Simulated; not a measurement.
**4 guesses for SnGe7 and where they end**

The calculation used DFT PBE, scalar-relativistic, plane waves, PAW. All cells share a 420 eV cutoff and Γ-centred k meshes spaced about 0.3 Å⁻¹ or finer (0.25 for metals, 2π included). No spin polarisation in the final relaxations.

Each guess was relaxed in cell and atoms at zero pressure, within the symmetry of its start. Temperature and zero-point effects are left out. Coordination counts Ge atoms around Sn (those within 1.25 times the shortest such distance or 1.15 times the sum of covalent radii; a plus sign parts nearer from farther groups).

| guess | made from | start group | V start (Å³/atom) | end group | V end (Å³/atom) | coordination at the end | gap on mesh (eV) | E over the lowest end (meV/atom) |
| --- | --- | --- | --- | --- | --- | --- | --- | --- |
| 1 | a cell proposed by chemical analogy | P-4m2 | 19.4 | P-4m2 | 20.7 | Sn 6+4 | 0 | 194 |
| 2 | Si7Ge type | P-43m | 26.5 | P-43m | 25.4 | Sn 4 | 0 | 2 |
| 3 | a cell proposed by chemical analogy | P6_3mc | 24.0 | ? | ? | ? | ? | ? |
| 4 | a cell proposed by chemical analogy | P-4m2 | 24.1 | P-4m2 | 25.4 | Sn 4 | 0 | 0 |

Guess 3 as it starts:

Space group P6_3mc (No. 186). a = 8.150 Å, b = 8.150 Å, c = 6.680 Å, α = 90.00°, β = 90.00°, γ = 120.00°
| atom | site | symmetry | x | y | z |
| --- | --- | --- | --- | --- | --- |
| Sn | 2b | 3m. | 0.3333 | 0.6667 | 0.5625 |
| Ge | 6c | .m. | 0.6667 | 0.8333 | 0.4375 |
| Ge | 2b | 3m. | 0.6667 | 0.3333 | 0.4375 |
| Ge | 6c | .m. | 0.8333 | 0.6667 | 0.5625 |

Problem. Fill in the missing row: what does this guess relax into, and where does it rank?

Solution. It ends in Sn and Ge ordered on lonsdaleite sites, space group P6_3mc (No. 186), with a = 8.283 Å, c = 6.824 Å, 25.3 Å³/atom and no gap; its coordination is Sn 4. It lies 12 meV/atom over the lowest end, above guess 2 and below guess 1. Counting Ge atoms around Sn, this end and the lowest (guess 4) both have Sn 4.

```cif
data_structure
_symmetry_space_group_name_H-M 'P 1'
_symmetry_Int_Tables_number 1
_cell_length_a 8.2826
_cell_length_b 8.2826
_cell_length_c 6.8240
_cell_angle_alpha 90.000
_cell_angle_beta 90.000
_cell_angle_gamma 120.000
_cell_volume 405.42
loop_
_atom_site_label
_atom_site_type_symbol
_atom_site_fract_x
_atom_site_fract_y
_atom_site_fract_z
_atom_site_occupancy
Sn1 Sn 0.33333 0.66667 0.56337 1
Sn2 Sn 0.66667 0.33333 0.06337 1
Ge1 Ge 0.67963 0.83981 0.43097 1
Ge2 Ge 0.16019 0.83981 0.43097 1
Ge3 Ge 0.16019 0.32037 0.43097 1
Ge4 Ge 0.66667 0.33333 0.45574 1
Ge5 Ge 0.83568 0.67136 0.56266 1
Ge6 Ge 0.32864 0.16432 0.56266 1
Ge7 Ge 0.83568 0.16432 0.56266 1
Ge8 Ge 0.83981 0.67963 0.93097 1
Ge9 Ge 0.32037 0.16019 0.93097 1
Ge10 Ge 0.83981 0.16019 0.93097 1
Ge11 Ge 0.33333 0.66667 0.95574 1
Ge12 Ge 0.67136 0.83568 0.06266 1
Ge13 Ge 0.16432 0.83568 0.06266 1
Ge14 Ge 0.16432 0.32864 0.06266 1
```

Energies over the elements count from the elements' standard structures at the same level, with no fitted energy shifts. The references include grey tin.

Problem. Is the lowest end bound against the elements?

Solution. Too close to call: its formation energy is +0.03 eV/atom. The formation energy is too near zero to say whether this cell lies below the elements.

For metals, differences of a few meV/atom aren't resolved. The zero gap of P-4m2 at 25.4 Å³/atom, P-43m, P6_3mc may come from the functional, which often closes small gaps. Cells relaxed within their symmetry can be saddle points. A lower structure may well exist outside this small set. Some structure types and database cells were kept out of the candidates from the start, so a known form may be missing.

The energies separate by bonding type: the three ends with fourfold Sn lie within 12 meV/atom of each other, while the dense 6+4 end sits 194 meV/atom above the lowest. With four valence electrons per atom, Sn and Ge can fill the bonding sp³ states of a tetrahedral network. Closer packing gives up much of that directional bonding, though its smaller volume, 20.7 against 25.4 Å³/atom, would favour it under compression. The modest cost of the lonsdaleite arrangement probably reflects its eclipsed bonds, which the diamond network avoids. Guesses 2 and 4 are effectively degenerate, so no preferred Sn ordering follows.

The near-zero formation energy fits a balance between similar covalent bonding and the strain of placing larger Sn atoms in a Ge network. The missing gap in the tetrahedral ends should not be read as metallic bonding: PBE places the s-like conduction states of Ge too low, and Sn lowers them further. Whether any ordered arrangement would survive against a random alloy, which gains configurational entropy, remains open.

Timing: 8 of the runs behind this (PBE cell relaxation; inputs of 8 to 16 atoms) took 21 s to 10 min of wall time each (median 2.3 min), on one thread of Intel Xeon at 2.7 GHz. Launch command: `dft run input.yaml --threads 1 --pin off --max-ram 2560MiB --backend cpu --events-out ev --progress --plain --runs-dir out`. The hosts were shared, so the times are rough. The program was a development build.
